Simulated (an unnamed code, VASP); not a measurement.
## Cross-check of B108N107 (V_N) between VASP and the unnamed code

One calculation is typed for both programs; each brings its own data sets. How far apart do they land? The cell is taken from a series of runs on this material, whose earlier steps may have relaxed, scaled, displaced or heated it; both programs get it as it stands.

Program: the unnamed code. Level of theory: plane waves, with VASP 6.6.1 beside it; LDA. Results are calculated unless marked as measured.

### 1. The structure

The cell holds 215 atoms: 108 B and 107 N. Cell: a = 10.742 Å, b = 10.742 Å, c = 10.742 Å, α = 90.0°, β = 90.0°, γ = 90.0°. It derives from BN (BN (F-43m)). Nearest the centre at fractional (0.417, 0.417, 0.583): B55 at 1.64 Å, B54 at 1.64 Å, B60 at 1.64 Å, B57 at 1.64 Å, N162 at 2.51 Å, N163 at 2.51 Å, N161 at 2.51 Å, N150 at 2.51 Å. The cell carries charge +1.

### 2. The unnamed code: single point, LDA

Unnamed-code runs on norm-conserving files, of PseudoDojo where its log says so.

With cell and atoms fixed, the geometry can't cause a difference; cores, projectors, grids and the points listed under the comparison can.

Contents of input.yaml:

```yaml
crystal:
  lattice:
    - [10.74168417, 0.0, 0.0]
    - [0.0, 0.0, -10.74168417]
    - [0.0, 10.74168417, 0.0]
  atoms:
    - { symbol: B, position: [-0.00062462394, 0.00032254468, -0.0001638556] }
    - { symbol: B, position: [-0.00071867667, 0.16701881656, 0.16635070038] }
    - { symbol: B, position: [0.16601954637, 0.00037247158, 0.16641555966] }
    - { symbol: B, position: [0.16595073987, 0.16699464454, -0.00015167683] }
    - { symbol: "N", position: [0.08355474296, 0.08313862232, 0.25055786914] }
    - { symbol: "N", position: [0.08351832282, 0.24969196769, 0.08383258884] }
    - { symbol: "N", position: [0.25013596485, 0.08308257215, 0.08385540626] }
    - { symbol: "N", position: [0.25032522698, 0.24987017515, 0.25077082482] }
    - { symbol: B, position: [-0.00068760546, 0.00037468684, 0.33311134063] }
    - { symbol: B, position: [-0.00070260849, 0.16723619285, 0.49966330163] }
    - { symbol: B, position: [0.1659018015, 0.00036304126, 0.49965544666] }
    - { symbol: B, position: [0.16591624792, 0.16715652781, 0.33302137951] }
    - { symbol: "N", position: [0.08367110532, 0.08316383154, 0.58378441305] }
    - { symbol: "N", position: [0.08376944808, 0.24987696561, 0.4173166879] }
    - { symbol: "N", position: [0.25038639579, 0.08331388091, 0.41740341689] }
    - { symbol: "N", position: [0.25115771488, 0.25092526501, 0.58357343681] }
    - { symbol: B, position: [-0.00080026555, 0.00045217052, 0.66650535187] }
    - { symbol: B, position: [-0.00075258149, 0.1669769215, 0.83317534629] }
    - { symbol: B, position: [0.16595759942, 0.00027855062, 0.8331385183] }
    - { symbol: B, position: [0.16572041139, 0.16655487751, 0.66693680635] }
    - { symbol: "N", position: [0.08345868102, 0.08299074779, 0.91708566374] }
    - { symbol: "N", position: [0.08354045162, 0.24966331174, 0.7504061267] }
    - { symbol: "N", position: [0.25008129331, 0.08303050154, 0.75038857456] }
    - { symbol: "N", position: [0.2500816248, 0.24966966255, 0.91703550492] }
    - { symbol: B, position: [-0.00078016491, 0.33362046795, -0.00032127244] }
    - { symbol: B, position: [-0.00067990928, 0.50032188781, 0.16637404495] }
    - { symbol: B, position: [0.16590404097, 0.33377774392, 0.16643507892] }
    - { symbol: B, position: [0.16591798089, 0.50047170564, -0.00023309518] }
    - { symbol: "N", position: [0.08345456901, 0.41636068354, 0.25041775606] }
    - { symbol: "N", position: [0.08344340556, 0.58294229986, 0.08355232848] }
    - { symbol: "N", position: [0.25014775758, 0.41627188857, 0.08377323906] }
    - { symbol: "N", position: [0.24994318271, 0.58311328542, 0.25028566183] }
    - { symbol: B, position: [-0.00063173776, 0.3337975623, 0.33298472313] }
    - { symbol: B, position: [-0.00057761581, 0.50048676226, 0.4996353962] }
    - { symbol: B, position: [0.16604696119, 0.33384225633, 0.50003306552] }
    - { symbol: B, position: [0.16582040512, 0.50067875589, 0.33286029714] }
    - { symbol: "N", position: [0.08346027221, 0.41634014439, 0.58370151234] }
    - { symbol: "N", position: [0.08330447672, 0.58312872523, 0.41691703569] }
    - { symbol: "N", position: [0.25095100381, 0.41637367823, 0.41796234222] }
    - { symbol: "N", position: [0.25097654719, 0.58211445143, 0.58367955727] }
    - { symbol: B, position: [-0.00068046044, 0.33384699684, 0.66629821897] }
    - { symbol: B, position: [-0.00068794469, 0.50046351134, 0.83289741436] }
    - { symbol: B, position: [0.16574392428, 0.33317808583, 0.83355971262] }
    - { symbol: B, position: [0.16605915667, 0.50005663183, 0.66625347983] }
    - { symbol: "N", position: [0.08367694724, 0.41626996328, 0.91689625897] }
    - { symbol: "N", position: [0.08378362539, 0.58272272, 0.75017454528] }
    - { symbol: "N", position: [0.25118795983, 0.41646267017, 0.74915305711] }
    - { symbol: "N", position: [0.25040027665, 0.58265197761, 0.91674038889] }
    - { symbol: B, position: [-0.00068184129, 0.66701421988, -0.00025338145] }
    - { symbol: B, position: [-0.00057135218, 0.83362420634, 0.16652277237] }
    - { symbol: B, position: [0.1660133715, 0.66703111527, 0.1664725849] }
    - { symbol: B, position: [0.16604263721, 0.83372833421, -0.00023671277] }
    - { symbol: "N", position: [0.08327527497, 0.74978447478, 0.25027838772] }
    - { symbol: "N", position: [0.08344585302, 0.91637927296, 0.08369884197] }
    - { symbol: "N", position: [0.25011599425, 0.74960779266, 0.08356958853] }
    - { symbol: "N", position: [0.25010570261, 0.91649419842, 0.25046641671] }
    - { symbol: B, position: [-0.0006043162, 0.66705277507, 0.33307390938] }
    - { symbol: B, position: [-0.00068717831, 0.83374008461, 0.49980806738] }
    - { symbol: B, position: [0.16583928298, 0.66723164123, 0.49942683411] }
    - { symbol: B, position: [0.16599997968, 0.83365613312, 0.33309932838] }
    - { symbol: "N", position: [0.08346732206, 0.74961822022, 0.58369818749] }
    - { symbol: "N", position: [0.08345001362, 0.91649660423, 0.41711458516] }
[... 33 lines left out ...]
    - { symbol: "N", position: [0.58307449521, 0.08336943531, 0.750100854] }
    - { symbol: "N", position: [0.58309357427, 0.24998141301, 0.91670447697] }
    - { symbol: B, position: [0.33262800927, 0.3338261233, -1.622567e-05] }
    - { symbol: B, position: [0.33256999695, 0.50047459176, 0.16648088527] }
    - { symbol: B, position: [0.49921377382, 0.3338484696, 0.16639377382] }
    - { symbol: B, position: [0.49922203544, 0.50042883388, -3.275095e-05] }
    - { symbol: "N", position: [0.41670424685, 0.41634782296, 0.25046043387] }
    - { symbol: "N", position: [0.41677992911, 0.58289675939, 0.08377834706] }
    - { symbol: "N", position: [0.58338308938, 0.41630211569, 0.08382538646] }
    - { symbol: "N", position: [0.58317695958, 0.58273136349, 0.25077160921] }
    - { symbol: B, position: [0.33295076893, 0.33384573694, 0.33309771412] }
    - { symbol: B, position: [0.32852361836, 0.50456613744, 0.49557008238] }
    - { symbol: B, position: [0.50447754321, 0.32855358574, 0.49547823192] }
    - { symbol: B, position: [0.49920194056, 0.50010832556, 0.33308952441] }
    - { symbol: "N", position: [0.416693093, 0.58211844183, 0.41796998492] }
    - { symbol: "N", position: [0.58211025042, 0.41649834034, 0.41821856345] }
    - { symbol: "N", position: [0.58213347329, 0.58187635274, 0.58356700106] }
    - { symbol: B, position: [0.32843835061, 0.32857077346, 0.67156008733] }
    - { symbol: B, position: [0.33298521404, 0.50006129425, 0.83344443756] }
    - { symbol: B, position: [0.49934584265, 0.33374841909, 0.83357098919] }
    - { symbol: B, position: [0.50445833946, 0.50459229762, 0.67150643213] }
    - { symbol: "N", position: [0.4167234197, 0.41631781382, 0.9170694979] }
    - { symbol: "N", position: [0.41659864982, 0.58186297364, 0.74913320234] }
    - { symbol: "N", position: [0.58210186488, 0.41652296498, 0.74912190104] }
    - { symbol: "N", position: [0.58337227587, 0.58297052576, 0.9170131516] }
    - { symbol: B, position: [0.33257324864, 0.66713044196, -0.00022883008] }
    - { symbol: B, position: [0.33273654726, 0.83373525782, 0.16640923388] }
    - { symbol: B, position: [0.4992709003, 0.66715072105, 0.16644276687] }
    - { symbol: B, position: [0.49944981499, 0.83385187466, -0.00028855508] }
    - { symbol: "N", position: [0.41669986045, 0.74960210993, 0.25045741851] }
    - { symbol: "N", position: [0.41671665493, 0.91634706445, 0.08372025389] }
    - { symbol: "N", position: [0.58336047749, 0.7495362208, 0.08384707257] }
    - { symbol: "N", position: [0.58334281944, 0.91622116045, 0.25054353165] }
    - { symbol: B, position: [0.33238963577, 0.66724598681, 0.33286362438] }
    - { symbol: B, position: [0.33255694872, 0.83362254644, 0.49966811952] }
    - { symbol: B, position: [0.49919135576, 0.66700915167, 0.50001056194] }
    - { symbol: B, position: [0.49925240881, 0.83367602538, 0.33300304248] }
    - { symbol: "N", position: [0.41671164662, 0.7495930442, 0.58371529953] }
    - { symbol: "N", position: [0.41675702738, 0.91627396522, 0.41717649535] }
    - { symbol: "N", position: [0.58316644942, 0.7492811499, 0.41732540908] }
    - { symbol: "N", position: [0.58336432792, 0.91623339561, 0.5837856485] }
    - { symbol: B, position: [0.33298086795, 0.66698878018, 0.66623975137] }
    - { symbol: B, position: [0.33259453169, 0.83372871223, 0.83292186578] }
    - { symbol: B, position: [0.49986408428, 0.66731092381, 0.83354064755] }
    - { symbol: B, position: [0.49920864285, 0.83372181481, 0.66631436645] }
    - { symbol: "N", position: [0.41678720781, 0.74937413721, 0.91691007598] }
    - { symbol: "N", position: [0.4167707686, 0.91621970439, 0.75039887111] }
    - { symbol: "N", position: [0.5833952401, 0.74951014937, 0.75039660659] }
    - { symbol: "N", position: [0.58334261302, 0.91634173245, 0.91701609076] }
    - { symbol: B, position: [0.66613856056, 0.00040685916, -0.00024321113] }
    - { symbol: B, position: [0.66609456586, 0.16696425654, 0.16631845928] }
    - { symbol: B, position: [0.83275392912, 0.00030584119, 0.16644578773] }
    - { symbol: B, position: [0.8326756284, 0.16695134674, -0.00026988295] }
    - { symbol: "N", position: [0.75004593621, 0.08300072007, 0.2504867563] }
    - { symbol: "N", position: [0.75000121368, 0.24973315408, 0.08371651508] }
    - { symbol: "N", position: [0.91675114582, 0.08306161676, 0.08375620538] }
    - { symbol: "N", position: [0.91683431798, 0.2497110118, 0.25051124084] }
    - { symbol: B, position: [0.66603696409, 0.00028623849, 0.33303644209] }
    - { symbol: B, position: [0.66659874655, 0.16645069839, 0.49952436444] }
    - { symbol: B, position: [0.83263412482, 0.00042071708, 0.49985762838] }
    - { symbol: B, position: [0.83275774483, 0.16701079757, 0.33302206213] }
    - { symbol: "N", position: [0.74983950819, 0.08322545868, 0.58365020662] }
    - { symbol: "N", position: [0.74999049218, 0.24970326821, 0.41710776331] }
    - { symbol: "N", position: [0.91681692501, 0.08310094806, 0.41715795245] }
    - { symbol: "N", position: [0.91681733672, 0.24969133183, 0.58377137786] }
    - { symbol: B, position: [0.66590992051, 0.00039423211, 0.666543993] }
    - { symbol: B, position: [0.66605719923, 0.16703491756, 0.83313303986] }
    - { symbol: B, position: [0.83266274981, 0.00042156182, 0.83320860625] }
    - { symbol: B, position: [0.83266609277, 0.16717201925, 0.66651930488] }
    - { symbol: "N", position: [0.74994503237, 0.083146054, 0.91695115572] }
    - { symbol: "N", position: [0.74970412495, 0.25000492601, 0.75008168556] }
    - { symbol: "N", position: [0.91671495311, 0.08308893615, 0.75036195486] }
    - { symbol: "N", position: [0.91672414073, 0.24972238099, 0.91699448529] }
    - { symbol: B, position: [0.66593918191, 0.33363896343, -0.00025908176] }
    - { symbol: B, position: [0.66583291934, 0.50049636601, 0.16636408896] }
    - { symbol: B, position: [0.83263066715, 0.33362931299, 0.16625165097] }
    - { symbol: B, position: [0.83266039417, 0.50029451366, -0.00030114329] }
    - { symbol: "N", position: [0.74988834783, 0.41629904048, 0.25066687171] }
    - { symbol: "N", position: [0.74996844514, 0.5829310237, 0.08382464346] }
    - { symbol: "N", position: [0.91670519292, 0.4163440731, 0.08367799233] }
    - { symbol: "N", position: [0.9165635449, 0.58295832262, 0.25042896382] }
    - { symbol: B, position: [0.66649057135, 0.33321024915, 0.33277048721] }
    - { symbol: B, position: [0.66637128951, 0.50010707161, 0.50001690764] }
    - { symbol: B, position: [0.83289873807, 0.33385467311, 0.49970761317] }
    - { symbol: B, position: [0.83268844977, 0.50051596183, 0.33296982263] }
    - { symbol: "N", position: [0.75006655429, 0.41633554501, 0.58372359958] }
    - { symbol: "N", position: [0.74973522026, 0.58266286776, 0.4173768282] }
    - { symbol: "N", position: [0.91678564453, 0.41629700106, 0.41713451232] }
    - { symbol: "N", position: [0.91679188719, 0.58290853419, 0.5837504293] }
    - { symbol: B, position: [0.66650518344, 0.33375487196, 0.66639158266] }
    - { symbol: B, position: [0.66660591134, 0.50061274239, 0.83366649674] }
    - { symbol: B, position: [0.83268687629, 0.33364785855, 0.83298920995] }
    - { symbol: B, position: [0.83290307727, 0.50043941357, 0.66628607082] }
    - { symbol: "N", position: [0.74987286203, 0.41644522666, 0.91684743638] }
    - { symbol: "N", position: [0.75001530319, 0.5829669981, 0.75035081128] }
    - { symbol: "N", position: [0.91682973882, 0.41629386796, 0.75036614466] }
    - { symbol: "N", position: [0.91684045282, 0.58291524363, 0.91695107728] }
    - { symbol: B, position: [0.66605724756, 0.6671261014, -0.00016019567] }
    - { symbol: B, position: [0.66603984604, 0.83378036747, 0.16636388643] }
    - { symbol: B, position: [0.83267680643, 0.66704327528, 0.16638796804] }
    - { symbol: B, position: [0.83275038199, 0.83369664947, -0.00017179748] }
    - { symbol: "N", position: [0.7499116983, 0.74950657807, 0.25055643384] }
    - { symbol: "N", position: [0.75000416394, 0.91631930497, 0.08376841873] }
    - { symbol: "N", position: [0.91668342994, 0.7496239961, 0.08368473467] }
    - { symbol: "N", position: [0.91668155769, 0.9163782752, 0.25045449763] }
    - { symbol: B, position: [0.66588154715, 0.66713569172, 0.33300201185] }
    - { symbol: B, position: [0.66581114826, 0.83374370823, 0.49966786552] }
    - { symbol: B, position: [0.83268195844, 0.66715625262, 0.49962598423] }
    - { symbol: B, position: [0.83266914301, 0.83374418756, 0.33311050212] }
    - { symbol: "N", position: [0.74989764124, 0.74938889532, 0.58376428898] }
    - { symbol: "N", position: [0.74994808127, 0.91623392782, 0.41716416035] }
    - { symbol: "N", position: [0.91656231103, 0.74962227139, 0.4171005035] }
    - { symbol: "N", position: [0.91670055002, 0.91637635994, 0.58372662211] }
    - { symbol: B, position: [0.6664875076, 0.66733974306, 0.66691153665] }
    - { symbol: B, position: [0.66609629842, 0.833828582, 0.83318747146] }
    - { symbol: B, position: [0.83276177954, 0.66710985014, 0.8331162072] }
    - { symbol: B, position: [0.8326141123, 0.83386422588, 0.66650286048] }
    - { symbol: "N", position: [0.75006924805, 0.74960977671, 0.91707011023] }
    - { symbol: "N", position: [0.74999225501, 0.91636348784, 0.75036237293] }
    - { symbol: "N", position: [0.91685395492, 0.74954769414, 0.75035041706] }
    - { symbol: "N", position: [0.91675609555, 0.91632740708, 0.91702071573] }
  symmetry: { detect: false }
total_charge: 1
basis:
  xc_grid: 2
  ecutwfc: 820
hamiltonian:
  xc: lda
  pseudopotentials: { kind: nc }
kpoints:
  mp_grid: { grid: [1, 1, 1] }
scf:
  occupations: { method: fermi_dirac, width: 0.01 }
  max_iter: 120
  lower_state_search: "off"
  n_extra_bands: 109
  convergence: { dr2_threshold: "1.0e-12 eV" }
output:
  orbitals: { bands: [v30, c30], seedname: "../cc2.nc3" }
checkpoint:
  read: "../cc2.nc0.run"
  write: "../cc2.nc3.run"
  compress: false
  write_wavefunctions: false
  write_every: 100000
```

Launch:

```console
$ dft run input.yaml --threads 12 --pin off --max-ram 56524MiB --backend cuda --events-out ev --progress --plain --runs-dir out
```

What it wrote:

```text
Warning: basis.ecutwfc = 820 eV is below the records' recommended 1142.878222 eV, and the density's cutoff is lower with it unless basis.ecutrho_ratio is high enough to keep the records' density cutof [...]
Warning: checkpoint.read: the run can stay near the saved state's solution: 215 site(s) moved relative to the saved geometry (max |Δs| = 6.176e-4 fractional); the SCF starts from the saved state under [...]
[...]
Engine: dft, aarch64-unknown-linux-gnu
[...]
Pseudopotential: B, nc, valence charge 3, recommended cutoff 1034.032677 eV (normal), B.nc.paw (PseudoDojo's, or run here from an input of PseudoDojo's: the run reads no file of this project's for it [...]
Pseudopotential: N, nc, valence charge 5, recommended cutoff 1142.878222 eV (normal), N.nc.paw (PseudoDojo's, or run here from an input of PseudoDojo's: the run reads no file of this project's for it [...]
Functional definition: SPW92
[...]
Crystal: 215 atoms, lattice volume = 1239.416 Å³
Basis set: ecut = 820 eV, 66299 PW (Γ), exchange–correlation on 216×216×216 points (8 copies of the dense FFT grid, shifted against one another)
Bands: 538, of which v1, the nominal top of the filled ones, is band 429 counted from 1 (428 counted from 0)
[...]
SCF iter  10: F=-39172.619151 eV  HF=-39172.619151 eV  |F-HF|=7.28e-12  |Δ(HF+E_count)|=  1.46e-11  Δρ=9.14e-9  dr2=6.74e-13  ethr=1.00e-12  ⟨swp⟩=22.0  Hψ=3465  notcnv=0
Converged-ψ floor refinement (derivative, response, wavefunction or occupation consumer): ⟨swp⟩=11.0  Hψ=1852  notcnv=0
SCF 1 converged in 10 iterations: F = -39172.619151 eV  dr2 = 6.74e-13
SCF converged after 10 iterations
Free energy (F): -39172.619151 eV
[...]
Fermi energy:    13.461998 eV
--- Per-component energies (eV) ---
[...]
--- Band table (eV) ---
[...]
```

Run time: 2.9 s. Hardware: 1 × NVIDIA GB200 with 12 threads of Arm Neoverse V2, shared host; peak memory 1.5 GiB.

[end of part 1 of 2]

[Lines on the potential files, build, host, timing and source positions are cut from VASP's logs without a mark.]

[Logs are printed without paths, hosts, clocks, repeated set-up lines and the standing remarks that a program may print on its own settings, such as how far it seeks lower states.]

[Hosts, paths, dates, database ids (printed as entryN), source tags and the programs' standing remarks are cut or masked in the printed files.]

[VASP runs that did not converge can be left out without a line of their own.]
